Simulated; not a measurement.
## Kick test of a cell of ZnS

It was reached by relaxing an invented guess, and it needn't be the stable form of this composition.

Theory: DFT PBE, scalar-relativistic, plane waves, PAW. Cutoff 420 eV; k points 12×12×4 on the computed 6-atom cell (Γ-centred); Gaussian smearing, width 0.02 eV; no spin polarisation.

The cell below (6 atoms, space group P6_422 (No. 181)) is relaxed within its symmetry.

```xyz
6
Lattice="3.8035 0.0000 0.0000 -1.9017 3.2939 0.0000 0.0000 0.0000 8.7334" Properties=species:S:1:pos:R:3 pbc="T T T"
Zn   -0.9509    1.6470    2.9111
Zn    1.9017    0.0000    0.0000
Zn    0.9509    1.6470    5.8223
S     0.9509    1.6470    1.4556
S    -0.9509    1.6470    7.2779
S     1.9017    0.0000    4.3667
```

For the test a repeat of it with 12 atoms (edges 3.80, 6.59, 8.73 Å) was strained at random (σ = 1.5 % a component), the atoms were moved at random (σ = 0.05 Å), and all was relaxed again on a coarse 4×2×2 mesh (in the run’s order of axes) with 0.10 eV smearing, with no symmetry imposed.

Q: Is the structure stable against such a distortion?

A: It returns, within 1 meV/atom of the unmoved cell on that mesh and with the same symmetry when read at 0.1 Å (C222 at 0.01 Å, so small strains and shifts remain). So it is stable against the distortions that fit this cell and that this random move excites. Modes that don't fit the cell aren't tested.

Wall-clock times, where recorded: PBE single point (12 atoms), 11 s; PBE cell relaxation (2 runs, 6 to 12 atoms), 63 to 68 s each. They ran on one thread of Arm Neoverse V2. Launch command: `dft run input.yaml --threads 1 --pin off --max-ram 2560MiB --backend cpu --events-out ev --progress --plain --runs-dir out`. This isn't a like-for-like benchmark. The hosts were shared, so the times are rough. The program was a development build.
